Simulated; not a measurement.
Level of theory: DFT PBE, scalar-relativistic, plane waves, PAW. All cells share a 420 eV cutoff and Γ-centred k meshes spaced at most about 0.3 Å⁻¹ (about 0.25 or finer for metals, 2π included). No spin polarisation in the final relaxations.

Temperature and zero-point effects are left out. All come from trial cells, and lower structures may exist.

Problem. These unrelaxed guesses for Be₂CdO₃ are each relaxed within their symmetry. Order them by the energy at which they end, lowest first.
A.

```xyz
6
Lattice="2.5057 -4.3447 0.0000 2.5057 4.3447 0.0000 -0.0602 0.0000 2.8724" Properties=species:S:1:pos:R:3 pbc="T T T"
Be    2.5057   -1.4511    0.0000
Be    2.5057    1.4511    0.0000
Cd    0.0000    0.0000    0.0000
O     1.2227    2.1724    1.4362
O     1.2227   -2.1724    1.4362
O     2.4756    0.0000    1.4362
```

B.

```xyz
6
Lattice="4.6028 0.0000 0.0000 -2.3014 3.9861 0.0000 0.0000 0.0000 3.7762" Properties=species:S:1:pos:R:3 pbc="T T T"
Be    2.3014    1.3287    1.1064
Be    0.0000    2.6574    2.6698
Cd    0.0000    0.0000    1.8881
O     2.3014    0.0000    0.0000
O    -1.1507    1.9931    0.0000
O     1.1507    1.9931    0.0000
```

C.

```xyz
6
Lattice="2.3997 1.3855 3.6793 -2.3997 1.3855 3.6793 0.0000 -2.7709 3.6793" Properties=species:S:1:pos:R:3 pbc="T T T"
Be    0.0000    0.0000    6.9083
Be    0.0000    0.0000    4.1296
Cd    0.0000    0.0000    0.0000
O    -1.1998    0.6927    1.8396
O     1.1998    0.6927    1.8396
O     0.0000   -1.3855    1.8396
```

D.

```xyz
6
Lattice="3.7446 0.0000 0.0000 0.0000 3.7446 0.0000 0.0000 0.0000 5.3325" Properties=species:S:1:pos:R:3 pbc="T T T"
Be    0.0000    1.8723    1.4286
Be    1.8723    0.0000    3.9039
Cd    0.0000    0.0000    2.6663
O     1.8723    1.8723    0.0000
O     0.0000    0.0000    0.0000
O     1.8723    1.8723    2.6663
```

Solution. A (ends in Cmmm, 0 meV/atom), D (ends in P4/mmm, 89 meV/atom), B (ends in P6/mmm, 134 meV/atom), C (ends in R-3m, 167 meV/atom).

Weakly bound directions are ill-defined at this level, which has no dispersion term (P4/mmm, P6/mmm), and this can change margins and order among such cells. A magnetic state wasn't ruled out in cells without spin, among them P4/mmm, P6/mmm, R-3m. Cells relaxed within their symmetry can be saddle points. Some types were kept out of the candidates beforehand, so the set may lack a known form.

Cost: 4 of the runs behind this (PBE cell relaxation; inputs of 6 atoms) took 84 s to 4.3 min of wall time each, on one thread of Intel Xeon Platinum 8259CL (Skylake/Cascade Lake). Launch command: `dft run input.yaml --threads 1 --pin off --max-ram 2560MiB --backend cpu --events-out ev --progress --plain --runs-dir out`. The hosts were shared with other jobs. The program was a development build.
